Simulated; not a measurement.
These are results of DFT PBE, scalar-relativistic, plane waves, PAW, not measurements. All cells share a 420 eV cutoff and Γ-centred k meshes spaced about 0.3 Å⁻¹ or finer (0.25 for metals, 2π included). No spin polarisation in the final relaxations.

These are static total energies at zero pressure. All come from trial cells, and lower structures may exist.

Problem. Order these relaxed structures of Hf₃TiO₃ by energy, lowest first, with the energy over the lowest of them.
A. Space group P4mm (No. 99), tetragonal, a = 4.273 Å, c = 5.166 Å. Hf on a site of symmetry 2mm has 3 O at 2.23 Å, 1 O at 2.94 Å, 6 Hf at 3.02–3.17 Å, 2 Ti at 3.20 Å and 2 Ti at 3.50 Å; around Hf on a site of symmetry 4mm lie 4 O at 2.22 Å, 4 Ti at 3.02 Å and 4 Hf at 3.17 Å; around Ti lie 5 O at 2.12–2.21 Å, 4 Hf at 3.02 Å, 1 O at 3.04 Å, 4 Hf at 3.20 Å and 4 Hf at 3.50 Å; around O on a site of symmetry 4mm lie 1 Ti at 2.12 Å and 4 Hf at 2.23 Å; 1 more site not described.
B. Space group Pm-3m (No. 221), cubic, a = 4.481 Å. Around Hf lie 4 O at 2.24 Å, 4 Ti at 3.17 Å and 8 Hf at 3.17 Å; Ti has 6 O at 2.24 Å and 12 Hf at 3.17 Å; O has 2 Ti at 2.24 Å and 4 Hf at 2.24 Å.
C. Space group P3m1 (No. 156), trigonal, a = 3.106 Å, c = 10.877 Å. Hf on its first site has 6 O at 2.29–2.32 Å and 6 Hf at 3.11 Å; around Hf on its second site lie 3 O at 2.33 Å, 3 Ti at 2.91 Å and 6 Hf at 3.11 Å; around Ti lie 3 O at 2.21 Å, 3 Hf at 2.91 Å, 6 Ti at 3.11 Å and 3 Hf at 3.25 Å; O on its first site has 6 Hf at 2.29–2.33 Å; 3 more sites not described.
D. Space group P4/mmm (No. 123), tetragonal, a = 4.468 Å, c = 4.509 Å. Hf on a site of symmetry mmm has 4 O at 2.23–2.25 Å, 8 Hf at 3.16–3.17 Å and 4 Ti at 3.17 Å; Hf on a site of symmetry 4/mmm is surrounded by 6 O at 2.23–2.25 Å, 4 Ti at 3.16 Å and 8 Hf at 3.17 Å; Ti is surrounded by 4 O at 2.23 Å and 12 Hf at 3.16–3.17 Å; O on a site of symmetry mmm is surrounded by 2 Ti at 2.23 Å and 4 Hf at 2.23–2.25 Å; 1 more site not described.

Solution. A (0 meV/atom), C (65 meV/atom), B (85 meV/atom), D (127 meV/atom). Forms: A P4mm; C P3m1; B Pm-3m; D P4/mmm. Counting O atoms around Hf and Ti (those within 1.25 times the shortest such distance or 1.15 times the sum of covalent radii; a slash parts the counts of unlike sites): A has Hf 3/4, Ti 5; C has Hf 3/6, Ti 3; B has Hf 4, Ti 6; D has Hf 4/6, Ti 4.

Spin–orbit coupling, which can matter for Hf, is left out. With atoms moved at random, P4mm came back. Without a clear test, and held by symmetry: P3m1, Pm-3m and P4/mmm. Some types were kept out of the candidates beforehand, so the set may lack a known form.

Timing: 8 of the runs behind this (PBE cell relaxation; inputs of 7 atoms) took 94 s to 12 min of wall time each (median 4.8 min), on one thread of Intel Xeon at 2.5 GHz (Skylake/Cascade Lake). Launch command: `dft run input.yaml --threads 1 --pin off --max-ram 2560MiB --backend cpu --events-out ev --progress --plain --runs-dir out`. The hosts were shared, so the times are rough. The program was a development build.
